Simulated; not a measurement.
**CoN: frozen-core PAW against all-electron methods**

```yaml
crystal:
  lattice:
    - [0.00000, 2.12391, 2.12391]
    - [2.12391, 0.00000, 2.12391]
    - [2.12391, 2.12391, 0.00000]
  atoms:
    - { symbol: Co, position: [0.00000, 0.00000, 0.00000] }
    - { symbol: N, position: [0.25000, 0.25000, 0.25000] }
```

Atoms are numbered in the order listed.

The cell was built from the zincblende type and relaxed in the same program, and has space group F-43m; it needn't be a known or the stable phase.

All numbers are computed: DFT, PBE, PAW with the program's default frozen-core files, scalar-relativistic; DFT, PBE, all-electron LAPW, scalar-relativistic.

For PAW: a Γ-centred 16×16×16 k mesh, Fermi–Dirac smearing of 0.03 eV, cutoff 420 eV, spin-polarised from start moments Co1 2 μB (the moments died away, and the run ended non-magnetic). LAPW targets a basis error of 0.5 meV/atom. The runs share mesh, smearing and spin set-up. Plane-wave (PAW) pressures include the program's estimate of the Pulay term.

Stress and pressure are positive in compression.

Levels count from the Fermi level.

PAW results:

| quantity | PAW |
| --- | --- |
| pressure (GPa) | 0.00 |
| highest filled level at Γ (eV) | -1.908 |
| lowest empty level at Γ (eV) | 3.146 |
| highest filled level at X (eV) | -0.412 |
| lowest empty level at X (eV) | 7.217 |

(1) What does all-electron LAPW give for the same quantities?

Results:

(1) 
```tsv
quantity	LAPW
pressure (GPa)	-0.07
highest filled level at Γ (eV)	-1.910
lowest empty level at Γ (eV)	3.140
highest filled level at X (eV)	-0.411
lowest empty level at X (eV)	7.223
```

Timing: of two timed runs behind this (inputs of 2 atoms), the shorter needed 33 s of wall time and the longer 2.2 min, on one thread (processor not recorded). The program was a development build.
